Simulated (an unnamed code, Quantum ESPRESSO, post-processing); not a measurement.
# 2H-LaCl2, 1 layer: capacitance across a vacuum gap, part 3 of 5

Wanted: the capacitance of 2H-LaCl2, 1 layer by the effective screening medium.

Quantum ESPRESSO 7.5; plane-wave DFT, LDA, GBRV ultrasoft pseudopotentials; geometry by the unnamed code with PAW datasets.

So far. Step 3 (Self-consistent run: charge -0.0406 e): Gauss's law asks for a slope of 180.95 q/A = -0.519 eV/Å in the gap; the run gives -0.518. Step 4 (SCF with pw.x: charge -0.0203 e): The electrode's potential over the Fermi level goes from 0.882 to 2.599 eV, the far face's from 4.340 to 4.335 eV.

### Step 5. Ground state

q2.in reads:

```
&control
  prefix = 'q2'
  outdir = './out'
  pseudo_dir = './pseudo'
  calculation = 'scf'
  tprnfor = .true.
/
&system
  ibrav = 0
  nat = 3
  ntyp = 2
  ecutwfc = 40
  ecutrho = 200
  occupations = 'smearing'
  smearing = 'fd'
  degauss = 0.004
  assume_isolated = 'esm'
  esm_bc = 'bc3'
  tot_charge = 0.0
/
&electrons
  conv_thr = 1e-08
  mixing_beta = 0.4
  electron_maxstep = 120
  mixing_mode = 'local-TF'
  startingpot = 'file'
/
ATOMIC_SPECIES
  Cl  35.4500  cl_lda_v1.4.uspp.F.UPF
  La  138.9055  la_lda_v1.uspp.F.UPF
CELL_PARAMETERS angstrom
  4.04236227130082 0.00000000000000 0.00000000000000
  -2.02118113565041 3.50078841824627 0.00000000000000
  0.00000000000000 0.00000000000000 19.91351699880000
ATOMIC_POSITIONS crystal
  Cl  0.333333333333 0.666666666667 -0.037685734207
  La  0.000000000000 -0.000000000000 0.050217175572
  Cl  0.333333333333 0.666666666667 0.138120027161
K_POINTS automatic
  24 24 1 0 0 0
```

Run with:

```
> cp -r out/q1.save out/q2.save
> OMP_NUM_THREADS=1 mpirun -n 4 pw.x -nk 4 -in q2.in > q2.out
```

What it wrote:

```text
[banner, memory and clock lines left out]
Program PWSCF v.7.5 starts
[...]
Message from routine setup:
[...]
number of electrons       =        25.00
     number of Kohn-Sham states=           17
     kinetic-energy cutoff     =      40.0000  Ry
     charge density cutoff     =     200.0000  Ry
[...]
number of k points=    61  Fermi-Dirac smearing, width (Ry)=  0.0040
[...]
Dense  grid:    90841 G-vectors     FFT dimensions: (  36,  36, 180)
[...]
The initial density is read from file :
[...]
negative rho (up, down):  8.750E-02 0.000E+00
     Starting wfcs are   28 randomized atomic wfcs
[...]
negative rho (up, down):  8.749E-02 0.000E+00
[...]
estimated scf accuracy    <       0.00348635 Ry
[...]
negative rho (up, down):  8.799E-02 0.000E+00
[...]
estimated scf accuracy    <       0.00283252 Ry
[...]
negative rho (up, down):  8.784E-02 0.000E+00
[...]
estimated scf accuracy    <       0.00062553 Ry
[...]
negative rho (up, down):  8.776E-02 0.000E+00
[...]
estimated scf accuracy    <       0.00015252 Ry
[...]
negative rho (up, down):  8.770E-02 0.000E+00
[...]
estimated scf accuracy    <       0.00009991 Ry
[...]
negative rho (up, down):  8.762E-02 0.000E+00
[...]
estimated scf accuracy    <       0.00001840 Ry
[...]
negative rho (up, down):  8.756E-02 0.000E+00
[...]
estimated scf accuracy    <       0.00002373 Ry
[...]
negative rho (up, down):  8.759E-02 0.000E+00
[...]
estimated scf accuracy    <       0.00000745 Ry
[...]
negative rho (up, down):  8.757E-02 0.000E+00
[...]
estimated scf accuracy    <       0.00000785 Ry
[...]
negative rho (up, down):  8.752E-02 0.000E+00
[...]
estimated scf accuracy    <       0.00000326 Ry
[...]
negative rho (up, down):  8.756E-02 0.000E+00
[...]
estimated scf accuracy    <       0.00001039 Ry
[...]
negative rho (up, down):  8.761E-02 0.000E+00
[...]
estimated scf accuracy    <       0.00000295 Ry
[...]
negative rho (up, down):  8.757E-02 0.000E+00
[...]
estimated scf accuracy    <       0.00000368 Ry
[...]
negative rho (up, down):  8.756E-02 0.000E+00
[...]
estimated scf accuracy    <       0.00000106 Ry
[...]
negative rho (up, down):  8.757E-02 0.000E+00
[...]
estimated scf accuracy    <       0.00000136 Ry
[...]
negative rho (up, down):  8.759E-02 0.000E+00
[...]
estimated scf accuracy    <       0.00000128 Ry
[...]
negative rho (up, down):  8.760E-02 0.000E+00
[...]
estimated scf accuracy    <       0.00000053 Ry
[...]
negative rho (up, down):  8.759E-02 0.000E+00
[...]
estimated scf accuracy    <       0.00000001 Ry
[...]
negative rho (up, down):  8.760E-02 0.000E+00
[...]
estimated scf accuracy    <       0.00000004 Ry
[...]
negative rho (up, down):  8.759E-02 0.000E+00
[...]
estimated scf accuracy    <       0.00000005 Ry
[...]
negative rho (up, down):  8.759E-02 0.000E+00
[...]
estimated scf accuracy    <       0.00000003 Ry
[...]
negative rho (up, down):  8.759E-02 0.000E+00
[...]
estimated scf accuracy    <       0.00000001 Ry
[...]
negative rho (up, down):  8.760E-02 0.000E+00
[...]
estimated scf accuracy    <       0.00000001 Ry
[...]
negative rho (up, down):  8.759E-02 0.000E+00
[...]
estimated scf accuracy    <       0.00000001 Ry
[...]
negative rho (up, down):  8.759E-02 0.000E+00
[...]
estimated scf accuracy    <       0.00000002 Ry
[...]
negative rho (up, down):  8.759E-02 0.000E+00
[...]
estimated scf accuracy    <       0.00000003 Ry
[...]
negative rho (up, down):  8.759E-02 0.000E+00
[...]
estimated scf accuracy    <       0.00000001 Ry
[...]
negative rho (up, down):  8.759E-02 0.000E+00
[...]
the Fermi energy is    -4.3231 ev
!    total energy              =    -169.22651296 Ry
     estimated scf accuracy    <          8.7E-09 Ry
     smearing contrib. (-TS)   =      -0.00405284 Ry
     internal energy E=F+TS    =    -169.22246013 Ry
[...]
one-electron contribution =   -4797.31486749 Ry
     hartree contribution      =    2397.93632650 Ry
     xc contribution           =     -67.67779403 Ry
     ewald contribution        =    2297.83387489 Ry
     convergence has been achieved in  28 iterations
     negative rho (up, down):  8.759E-02 0.000E+00
[...]
Total force =     0.025508     Total SCF correction =     0.000437
[...]
```

Numbers from this step:

```
Fermi energy                                                   : -4.323 eV
vacuum line at the lower end of the cell, over the Fermi level : 4.321 eV
slope of the potential above                                   : -1.83e-5 eV/Å
vacuum line at the upper end of the cell, over the Fermi level : 4.323 eV
```

The run needed 28 iterations to bring the estimated error under 1e-08 Ry.

The electrode's potential over the Fermi level goes from 2.599 to 4.323 eV, the far face's from 4.335 to 4.321 eV.

### Step 6. SCF with pw.x: charge 0.0203 e

q3.in, as its differences from the input of step 5:

```diff
@@ -1,3 +1,3 @@
 &control
-  prefix = 'q2'
+  prefix = 'q3'
   outdir = './out'
@@ -18,3 +18,3 @@
   esm_bc = 'bc3'
-  tot_charge = 0.0
+  tot_charge = 0.0203
 /
```

Run with:

```
> cp -r out/q2.save out/q3.save
> OMP_NUM_THREADS=1 mpirun -n 4 pw.x -nk 4 -in q3.in > q3.out
```

What it wrote:

```text
[banner, memory and clock lines left out]
Program PWSCF v.7.5 starts
[...]
Message from routine setup:
[...]
number of electrons       =        24.98
     number of Kohn-Sham states=           16
     kinetic-energy cutoff     =      40.0000  Ry
     charge density cutoff     =     200.0000  Ry
[...]
number of k points=    61  Fermi-Dirac smearing, width (Ry)=  0.0040
[...]
Dense  grid:    90841 G-vectors     FFT dimensions: (  36,  36, 180)
[...]
The initial density is read from file :
[...]
negative rho (up, down):  8.752E-02 0.000E+00
     Starting wfcs are   28 randomized atomic wfcs
[...]
negative rho (up, down):  8.749E-02 0.000E+00
[...]
estimated scf accuracy    <       0.00351188 Ry
[...]
negative rho (up, down):  8.784E-02 0.000E+00
[...]
estimated scf accuracy    <       0.00287291 Ry
[...]
negative rho (up, down):  8.805E-02 0.000E+00
[...]
estimated scf accuracy    <       0.00055496 Ry
[...]
negative rho (up, down):  8.809E-02 0.000E+00
[...]
estimated scf accuracy    <       0.00010213 Ry
[...]
negative rho (up, down):  8.785E-02 0.000E+00
[...]
estimated scf accuracy    <       0.00005004 Ry
[...]
negative rho (up, down):  8.757E-02 0.000E+00
[...]
estimated scf accuracy    <       0.00002710 Ry
[...]
negative rho (up, down):  8.750E-02 0.000E+00
[...]
estimated scf accuracy    <       0.00000841 Ry
[...]
negative rho (up, down):  8.752E-02 0.000E+00
[...]
estimated scf accuracy    <       0.00000832 Ry
[...]
negative rho (up, down):  8.755E-02 0.000E+00
[...]
estimated scf accuracy    <       0.00000401 Ry
[...]
negative rho (up, down):  8.762E-02 0.000E+00
[...]
estimated scf accuracy    <       0.00000215 Ry
[...]
negative rho (up, down):  8.761E-02 0.000E+00
[...]
estimated scf accuracy    <       0.00000034 Ry
[...]
negative rho (up, down):  8.759E-02 0.000E+00
[...]
estimated scf accuracy    <       0.00000040 Ry
[...]
negative rho (up, down):  8.760E-02 0.000E+00
[...]
estimated scf accuracy    <       0.00000023 Ry
[...]
negative rho (up, down):  8.761E-02 0.000E+00
[...]
estimated scf accuracy    <       0.00000050 Ry
[...]
negative rho (up, down):  8.761E-02 0.000E+00
[...]
estimated scf accuracy    <       0.00000023 Ry
[...]
negative rho (up, down):  8.761E-02 0.000E+00
[...]
estimated scf accuracy    <       0.00000012 Ry
[...]
negative rho (up, down):  8.760E-02 0.000E+00
[...]
estimated scf accuracy    <       0.00000006 Ry
[...]
negative rho (up, down):  8.761E-02 0.000E+00
[...]
estimated scf accuracy    <       0.00000004 Ry
[...]
negative rho (up, down):  8.761E-02 0.000E+00
[...]
estimated scf accuracy    <       0.00000028 Ry
[...]
negative rho (up, down):  8.760E-02 0.000E+00
[...]
estimated scf accuracy    <       0.00000012 Ry
[...]
negative rho (up, down):  8.761E-02 0.000E+00
[...]
estimated scf accuracy    <       0.00000002 Ry
[...]
negative rho (up, down):  8.761E-02 0.000E+00
[...]
the Fermi energy is    -6.0559 ev
!    total energy              =    -169.21877033 Ry
     estimated scf accuracy    <          1.5E-09 Ry
     smearing contrib. (-TS)   =      -0.00409498 Ry
     internal energy E=F+TS    =    -169.21467535 Ry
[...]
one-electron contribution =   -4794.17057989 Ry
     hartree contribution      =    2394.78887432 Ry
     xc contribution           =     -67.66684468 Ry
     ewald contribution        =    2297.83387489 Ry
     convergence has been achieved in  22 iterations
     negative rho (up, down):  8.761E-02 0.000E+00
[...]
Total force =     0.026917     Total SCF correction =     0.000158
[...]
```

Numbers from this step:

- Fermi energy: -6.056 eV
- vacuum line at the lower end of the cell, over the Fermi level: 4.317 eV
- slope of the potential above: 0.2587 eV/Å
- vacuum line at the upper end of the cell, over the Fermi level: 6.056 eV

The electrode's potential over the Fermi level goes from 4.323 to 6.056 eV, the far face's from 4.321 to 4.317 eV.

### Step 7. SCF with pw.x: charge 0.0406 e

q4.in, as its differences from the input of step 6:

```diff
@@ -1,3 +1,3 @@
 &control
-  prefix = 'q3'
+  prefix = 'q4'
   outdir = './out'
@@ -18,3 +18,3 @@
   esm_bc = 'bc3'
-  tot_charge = 0.0203
+  tot_charge = 0.0406
 /
```

Run with:

```
> cp -r out/q3.save out/q4.save
> OMP_NUM_THREADS=1 mpirun -n 4 pw.x -nk 4 -in q4.in > q4.out
```

What it wrote:

```text
[banner, memory and clock lines left out]
Program PWSCF v.7.5 starts
[...]
Message from routine setup:
[...]
number of electrons       =        24.96
     number of Kohn-Sham states=           16
     kinetic-energy cutoff     =      40.0000  Ry
     charge density cutoff     =     200.0000  Ry
[...]
number of k points=    61  Fermi-Dirac smearing, width (Ry)=  0.0040
[...]
Dense  grid:    90841 G-vectors     FFT dimensions: (  36,  36, 180)
[...]
The initial density is read from file :
[...]
negative rho (up, down):  8.753E-02 0.000E+00
     Starting wfcs are   28 randomized atomic wfcs
[...]
negative rho (up, down):  8.749E-02 0.000E+00
[...]
estimated scf accuracy    <       0.00350287 Ry
[...]
negative rho (up, down):  8.776E-02 0.000E+00
[...]
estimated scf accuracy    <       0.00285735 Ry
[...]
negative rho (up, down):  8.809E-02 0.000E+00
[...]
estimated scf accuracy    <       0.00054768 Ry
[...]
negative rho (up, down):  8.816E-02 0.000E+00
[...]
estimated scf accuracy    <       0.00009566 Ry
[...]
negative rho (up, down):  8.792E-02 0.000E+00
[...]
estimated scf accuracy    <       0.00005368 Ry
[...]
negative rho (up, down):  8.757E-02 0.000E+00
[...]
estimated scf accuracy    <       0.00002142 Ry
[...]
negative rho (up, down):  8.747E-02 0.000E+00
[...]
estimated scf accuracy    <       0.00000746 Ry
[...]
negative rho (up, down):  8.754E-02 0.000E+00
[...]
estimated scf accuracy    <       0.00000395 Ry
[...]
negative rho (up, down):  8.758E-02 0.000E+00
[...]
estimated scf accuracy    <       0.00000759 Ry
[...]
negative rho (up, down):  8.767E-02 0.000E+00
[...]
estimated scf accuracy    <       0.00000162 Ry
[...]
negative rho (up, down):  8.762E-02 0.000E+00
[...]
estimated scf accuracy    <       0.00000364 Ry
[...]
negative rho (up, down):  8.762E-02 0.000E+00
[...]
estimated scf accuracy    <       0.00000141 Ry
[...]
negative rho (up, down):  8.761E-02 0.000E+00
[...]
estimated scf accuracy    <       0.00000076 Ry
[...]
negative rho (up, down):  8.761E-02 0.000E+00
[...]
estimated scf accuracy    <       0.00000069 Ry
[...]
negative rho (up, down):  8.761E-02 0.000E+00
[...]
estimated scf accuracy    <       0.00000012 Ry
[...]
negative rho (up, down):  8.761E-02 0.000E+00
[...]
estimated scf accuracy    <       0.00000003 Ry
[...]
negative rho (up, down):  8.761E-02 0.000E+00
[...]
estimated scf accuracy    <       0.00000003 Ry
[...]
negative rho (up, down):  8.761E-02 0.000E+00
[...]
estimated scf accuracy    <       0.00000003 Ry
[...]
negative rho (up, down):  8.761E-02 0.000E+00
[...]
estimated scf accuracy    <       0.00000007 Ry
[...]
negative rho (up, down):  8.761E-02 0.000E+00
[...]
estimated scf accuracy    <       0.00000009 Ry
[...]
negative rho (up, down):  8.762E-02 0.000E+00
[...]
the Fermi energy is    -7.7942 ev
!    total energy              =    -169.20843966 Ry
     estimated scf accuracy    <          6.3E-09 Ry
     smearing contrib. (-TS)   =      -0.00413329 Ry
     internal energy E=F+TS    =    -169.20430638 Ry
[...]
one-electron contribution =   -4791.01359499 Ry
     hartree contribution      =    2391.63110985 Ry
     xc contribution           =     -67.65569614 Ry
     ewald contribution        =    2297.83387489 Ry
     convergence has been achieved in  21 iterations
     negative rho (up, down):  8.762E-02 0.000E+00
[...]
Total force =     0.028522     Total SCF correction =     0.000353
[...]
```

Numbers from this step:

- Fermi energy: -7.794 eV
- vacuum line at the lower end of the cell, over the Fermi level: 4.310 eV
- slope of the potential above: 0.5175 eV/Å
- vacuum line at the upper end of the cell, over the Fermi level: 7.794 eV

The electrode's potential over the Fermi level goes from 6.056 to 7.794 eV, the far face's from 4.317 to 4.310 eV.

### Step 8. Ground state: charge 0.0812 e

q5.in, as its differences from the input of step 7:

```diff
@@ -1,3 +1,3 @@
 &control
-  prefix = 'q4'
+  prefix = 'q5'
   outdir = './out'
@@ -18,3 +18,3 @@
   esm_bc = 'bc3'
-  tot_charge = 0.0406
+  tot_charge = 0.0812
 /
```

Run with:

```
> cp -r out/q4.save out/q5.save
> OMP_NUM_THREADS=1 mpirun -n 4 pw.x -nk 4 -in q5.in > q5.out
```

What it wrote:

```text
[banner, memory and clock lines left out]
Program PWSCF v.7.5 starts
[...]
Message from routine setup:
[...]
number of electrons       =        24.92
     number of Kohn-Sham states=           16
     kinetic-energy cutoff     =      40.0000  Ry
     charge density cutoff     =     200.0000  Ry
[...]
number of k points=    61  Fermi-Dirac smearing, width (Ry)=  0.0040
[...]
Dense  grid:    90841 G-vectors     FFT dimensions: (  36,  36, 180)
[...]
The initial density is read from file :
[...]
negative rho (up, down):  8.748E-02 0.000E+00
     Starting wfcs are   28 randomized atomic wfcs
[...]
negative rho (up, down):  8.712E-02 0.000E+00
[...]
estimated scf accuracy    <       0.01482319 Ry
[...]
negative rho (up, down):  8.689E-02 0.000E+00
[...]
estimated scf accuracy    <       0.01202652 Ry
[...]
negative rho (up, down):  8.782E-02 0.000E+00
[...]
estimated scf accuracy    <       0.00301315 Ry
[...]
negative rho (up, down):  8.954E-02 0.000E+00
[...]
estimated scf accuracy    <       0.00105003 Ry
[...]
negative rho (up, down):  8.939E-02 0.000E+00
[...]
estimated scf accuracy    <       0.00107034 Ry
[...]
negative rho (up, down):  8.855E-02 0.000E+00
[...]
estimated scf accuracy    <       0.00043067 Ry
[...]
negative rho (up, down):  8.808E-02 0.000E+00
[...]
estimated scf accuracy    <       0.00026953 Ry
[...]
negative rho (up, down):  8.741E-02 0.000E+00
[...]
estimated scf accuracy    <       0.00010294 Ry
[...]
negative rho (up, down):  8.768E-02 0.000E+00
[...]
estimated scf accuracy    <       0.00010330 Ry
[...]
negative rho (up, down):  8.805E-02 0.000E+00
[...]
estimated scf accuracy    <       0.00010022 Ry
[...]
negative rho (up, down):  8.783E-02 0.000E+00
[...]
estimated scf accuracy    <       0.00009091 Ry
[...]
negative rho (up, down):  8.757E-02 0.000E+00
[...]
estimated scf accuracy    <       0.00005618 Ry
[...]
negative rho (up, down):  8.765E-02 0.000E+00
[...]
estimated scf accuracy    <       0.00000415 Ry
[...]
negative rho (up, down):  8.766E-02 0.000E+00
[...]
estimated scf accuracy    <       0.00000858 Ry
[...]
negative rho (up, down):  8.762E-02 0.000E+00
[...]
estimated scf accuracy    <       0.00001173 Ry
[...]
negative rho (up, down):  8.758E-02 0.000E+00
[...]
estimated scf accuracy    <       0.00000039 Ry
[...]
negative rho (up, down):  8.757E-02 0.000E+00
[...]
estimated scf accuracy    <       0.00000120 Ry
[...]
negative rho (up, down):  8.761E-02 0.000E+00
[...]
estimated scf accuracy    <       0.00000102 Ry
[...]
negative rho (up, down):  8.763E-02 0.000E+00
[...]
estimated scf accuracy    <       0.00000008 Ry
[...]
negative rho (up, down):  8.762E-02 0.000E+00
[...]
estimated scf accuracy    <       0.00000008 Ry
[...]
negative rho (up, down):  8.762E-02 0.000E+00
[...]
estimated scf accuracy    <       0.00000002 Ry
[...]
negative rho (up, down):  8.764E-02 0.000E+00
[...]
the Fermi energy is   -11.2828 ev
!    total energy              =    -169.17998229 Ry
     estimated scf accuracy    <          5.5E-09 Ry
     smearing contrib. (-TS)   =      -0.00419800 Ry
     internal energy E=F+TS    =    -169.17578429 Ry
[...]
one-electron contribution =   -4784.66673276 Ry
     hartree contribution      =    2385.28999152 Ry
     xc contribution           =     -67.63291795 Ry
     ewald contribution        =    2297.83387489 Ry
     convergence has been achieved in  22 iterations
     negative rho (up, down):  8.764E-02 0.000E+00
[...]
Total force =     0.032176     Total SCF correction =     0.000296
[...]
```

Read from the output:

- Fermi energy: -11.28 eV
- vacuum line at the lower end of the cell, over the Fermi level: 4.288 eV
- slope of the potential above: 1.035 eV/Å
- vacuum line at the upper end of the cell, over the Fermi level: 11.28 eV

The electrode's potential over the Fermi level goes from 7.794 to 11.282 eV, the far face's from 4.310 to 4.288 eV.

Gauss's law asks for a slope of 180.95 q/A = 1.038 eV/Å in the gap; the run gives 1.035.

Each curve counts from the Fermi level of its own run.

The potential energy (potential at -0.0406 e) oscillates, so the rows of the table below give means over windows of 1 Å about each position, cut where the curve ends. Its maxima inside the range that stand out by 2 % of the span (Å: eV): -0.1: -3.63, 2.1: -3.69, 4.4: 3.61. Its minima: -0.8: -9.74, 1.0: -8.70, 2.8: -9.92.

The runs together. The potential energy by z; means over each step:

```tsv
z (Å)	potential at -0.0406 e (eV)	potential at -0.0203 e (eV)	potential at 0 e (eV)	potential at 0.0203 e (eV)	potential at 0.0406 e (eV)	potential at 0.0812 e (eV)
-9	4.34	4.33	4.32	4.32	4.31	4.29
-8	4.34	4.33	4.32	4.32	4.31	4.29
-7	4.34	4.33	4.32	4.32	4.31	4.29
-6	4.34	4.33	4.32	4.32	4.31	4.29
-5	4.34	4.33	4.32	4.32	4.31	4.29
-4	4.34	4.33	4.32	4.32	4.31	4.29
-3	4.31	4.31	4.29	4.29	4.28	4.26
-2	3.56	3.55	3.54	3.53	3.53	3.50
-1	-5.50	-5.51	-5.52	-5.53	-5.54	-5.56
0	-5.30	-5.31	-5.32	-5.33	-5.34	-5.38
1	-8.33	-8.34	-8.36	-8.36	-8.37	-8.40
2	-5.37	-5.35	-5.32	-5.29	-5.27	-5.22
3	-5.66	-5.59	-5.51	-5.43	-5.34	-5.18
4	3.13	3.33	3.54	3.76	3.98	4.43
5	3.42	3.86	4.30	4.75	5.20	6.12
6	2.93	3.62	4.32	5.03	5.74	7.17
7	2.42	3.37	4.32	5.29	6.26	8.21
8	1.90	3.11	4.32	5.55	6.78	9.25
9	1.38	2.85	4.32	5.81	7.30	10.3
```

### Step 9. Potential against charge, and the capacitance

Numbers from this step:

* mean capacitance (straight-line fit): 1.326 μF/cm²
* effective gap ε₀/C: 6.679 Å

The electrode's potential less the Fermi level by charge of the slab:

```tsv
charge of the slab (1e13 e/cm²)	electrode's potential less the Fermi level (eV)
-2.87	0.882
-1.43	2.60
0.00	4.32
1.43	6.06
2.87	7.79
5.74	11.3
```

Differential capacitance against charge of the slab:

```tsv
charge of the slab (1e13 e/cm²)	differential capacitance (μF/cm²)
-2.15	1.34
-0.72	1.33
0.72	1.33
2.15	1.32
4.30	1.32
```

(Part 3 of 5 ends here.)

[Logs are printed without paths, hosts, clocks, repeated set-up lines and the standing remarks that a program may print on its own settings, such as how far it seeks lower states.]

[Hosts, paths, dates, database ids (printed as entryN), source tags and the programs' standing remarks are cut or masked in the printed files.]

[Maps of the electrostatic potential energy from the unnamed code leave out the sawtooth potential of an applied field or a dipole correction, so their vacuum need not be flat; planar profiles and work functions include it.]
